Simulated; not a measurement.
Phases of TlI at 50 GPa

Structure types of TlI are relaxed in primitive cells with their symmetry kept at 50 GPa, on PAW files; LAPW relaxes the small cells further and takes the PAW cell for the others (marked *). The enthalpy is E + pV at zero temperature, without zero-point motion. Only the types listed were tried, and differences under about 5 meV/atom are mesh noise. Not among the end structures: rocksalt, which may lie lower.

All numbers are LDA results (scalar-relativistic) from the program, with Fermi–Dirac smearing of 0.05 eV, no spin polarisation. Methods: LAPW: all electrons, basis error target 0.5 meV/atom; PAW: frozen-core files, cutoff 420 eV.

k meshes: CsCl 13×13×13, zincblende 13×13×13, wurtzite 10×10×5, NiAs 10×10×6.

Spin–orbit coupling is left out, which matters for the heavy atoms. The PAW files were made under PBE.

Which type is lowest in enthalpy, and by how much?

CsCl, 203 meV/atom below distorted NiAs. The whole table:

```
start type                   ends as          a, b, c (Å)  V (Å³/atom)  H − H(lowest), LAPW (meV/atom)  same, PAW
      CsCl               CsCl, Pm-3m  3.408, 3.408, 3.408        19.79                             0.0        0.0
zincblende         zincblende, F-43m  5.941, 5.941, 5.941        26.21                          3158.2     3159.1
 wurtzite*      flat h-MgO, P6_3/mmc  4.560, 4.560, 5.519        24.85                          2298.9     2299.3
     NiAs*  distorted NiAs, P6_3/mmc  3.007, 3.007, 9.994        19.56                           203.4      203.5
```

Split the lead of CsCl over distorted NiAs into energy and pV.

For distorted NiAs less CsCl: ΔE = +275.7 meV/atom, and p·ΔV = 50 GPa × -0.2315 Å³ × 6.242 meV/(GPa·Å³) = -72.2 meV/atom, together 203.5 meV/atom. CsCl wins by its internal energy, though it is the less dense.

Time and hardware: 8 timed runs behind this (inputs of 2 to 4 atoms) needed 12 s to 1.9 min of wall time each (median 51 s), on 2 threads of Arm Neoverse V2. Launch command: `dft run input.yaml --threads 2 --pin off --max-ram 5120MiB --backend cpu --events-out ev --progress --plain --runs-dir out`. The hosts were shared, so the times are rough. The program was a development build.
